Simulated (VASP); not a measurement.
The system is InGaAs2.

```
CELL_PARAMETERS angstrom
-5.84485 5.84485 0.00000
-5.84485 0.00000 5.84485
0.00000 5.84485 5.84485
ATOMIC_POSITIONS crystal
In 0.00000 0.00000 0.00000
In 0.50000 0.00000 0.00000
In 0.00000 0.50000 0.00000
In 0.50000 0.00000 0.50000
Ga 0.00000 0.00000 0.50000
Ga 0.50000 0.50000 0.00000
Ga 0.00000 0.50000 0.50000
Ga 0.50000 0.50000 0.50000
As 0.87500 0.87500 0.37500
As 0.37500 0.87500 0.37500
As 0.87500 0.37500 0.37500
As 0.87500 0.87500 0.87500
As 0.37500 0.37500 0.37500
As 0.37500 0.87500 0.87500
As 0.87500 0.37500 0.87500
As 0.37500 0.37500 0.87500
```

The cell was built by a generator and needn't be a form met in nature.

* Program: VASP 6.6.1
* Task: relaxation of cell and atoms
* Functional: LDA
* Potentials or basis: VASP PAW LDA potentials, release 64 (In_d, Ga_d, As)
* Cutoff: 600 eV
* k mesh: 6 × 6 × 6
* Occupations: gaussian, width 0.03 eV
* Spin: no spin polarisation

At the start: pressure 0.1 GPa; volume 24.96 Å³/atom.

Task: How do energy, volume and symmetry change on relaxing?

Result: Over 9 steps the energy falls by 34.1 meV/atom and the volume is 24.71 Å³/atom (-1.0 %); space group Ima2 (No. 46, to 0.05 Å).

The path:
```csv
step,energy change (eV),largest force (eV/Å),pressure (GPa),volume (Å³)
1,0.0000,1.3371,0.09,399.35
2,-0.4298,0.5867,-0.53,400.19
3,-0.5224,0.2121,-0.82,400.80
4,-0.5384,0.0867,0.54,392.45
5,-0.5419,0.1241,0.12,394.91
6,-0.5449,0.0353,0.02,395.31
7,-0.5451,0.0322,-0.01,395.45
8,-0.5451,0.0315,0.00,395.43
9,-0.5453,0.0063,0.00,395.40
```

Final structure:
```xyz
16
Lattice="-5.8263 5.8263 0.0000 -5.8287 -0.0024 5.8193 0.0024 5.8287 5.8193" Properties=species:S:1:pos:R:3 pbc="T T T"
In   -5.8263    5.8263    0.0086
In   -2.9132    2.9132    0.0086
In   -2.9080    0.0051    2.9088
In   -2.9183    5.8212    2.9088
Ga   -0.0002    2.9130    2.9076
Ga   -5.8261    2.9133    2.9076
Ga   -8.7395    8.7395    5.8202
Ga   -5.8263    5.8263    5.8202
As  -10.1973    7.3972    7.2750
As   -7.1687    4.3685    7.2750
As   -7.2286    7.3372    4.4179
As  -10.2573   10.1349   10.1219
As   -4.4241    4.3154    4.4179
As   -7.2217    7.3441   10.1219
As   -7.2817   10.0818    7.2750
As   -4.4840    7.2841    7.2750
```

Run time: the LDA cell relaxation behind this (16 atoms in its input) needed 76 min of wall time on one NVIDIA H100 GPU, with one MPI rank of AMD EPYC 7R13 (Zen 3). Launch command: `mpirun -np 1 vasp_std > vasp.out`. The host and GPU were shared with other jobs, which can slow a run.
